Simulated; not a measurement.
## HfS₂, before and after

A trial structure of HfS₂ was built thus: random cell by space group and Wyckoff sites (I4/mmm, No. 139). The dimensions are guesses.

start:

Space group I4/mmm (No. 139). a = 4.635 Å, b = 4.635 Å, c = 7.272 Å, α = 90.00°, β = 90.00°, γ = 90.00°
| atom | site | symmetry | x | y | z |
| --- | --- | --- | --- | --- | --- |
| Hf | 2a | 4/mmm | 0.0000 | 0.0000 | 0.0000 |
| S | 4d | -4m2 | 0.0000 | 0.5000 | 0.2500 |

The calculation used DFT PBE, scalar-relativistic, plane waves, PAW. Cutoff 420 eV, Gaussian smearing, Γ-centred meshes. Cell and atoms relax first on a coarse mesh and then on a finer one. In between, the cell is made exact in the group found at 0.06 Å. In metals the finer mesh still leaves noise of several meV/atom or more. The steps can't lower the symmetry of their start. No spin polarisation.

end:

Space group Fm-3m (No. 225). a = 6.234 Å, b = 6.234 Å, c = 6.234 Å, α = 90.00°, β = 90.00°, γ = 90.00°
| atom | site | symmetry | x | y | z |
| --- | --- | --- | --- | --- | --- |
| Hf | 4a | m-3m | 0.0000 | 0.0000 | 0.0000 |
| S | 8c | -43m | 0.2500 | 0.2500 | 0.7500 |

The symmetry goes from I4/mmm (No. 139) to Fm-3m (No. 225). The end has the fluorite type. The volume per atom shrinks by 22.5 %, from 26.0 to 20.2 Å³. The shortest distance goes from 2.95 Å (Hf–S) to 2.70 Å (Hf–S). The energy falls by about 0.45 eV/atom (the start's value is from the coarse mesh). The end is written in a standard setting, so origin, axes and order of atoms can differ from the start's.

```json
{
  "Volume per atom": "20.19 Å³",
  "Density": "6.65 g/cm³",
  "Energy over the elements": "−1.22 eV/atom",
  "Gap on the 14×14×14 mesh of the 3-atom cell": "0 eV (the bands overlap slightly)"
}
```

Energies over the elements count from the elements' standard structures at the same level, with no fitted energy shifts. It lies below the elements, which doesn't yet make it stable against other compounds or structures.

The last run used Gaussian smearing of 0.10 eV. Spin–orbit coupling, which can matter for Hf, is left out. The zero gap may come from the functional, which often closes small gaps. The reference form of S is held partly by dispersion forces, which this level lacks. Symmetry constrained the relaxation, so the result can be a saddle point. In all, the 4 runs took 4 min on 1 thread of Intel(R) Xeon(R) Processor @ 2.50GHz (Skylake/Cascade Lake), with other jobs on the host.
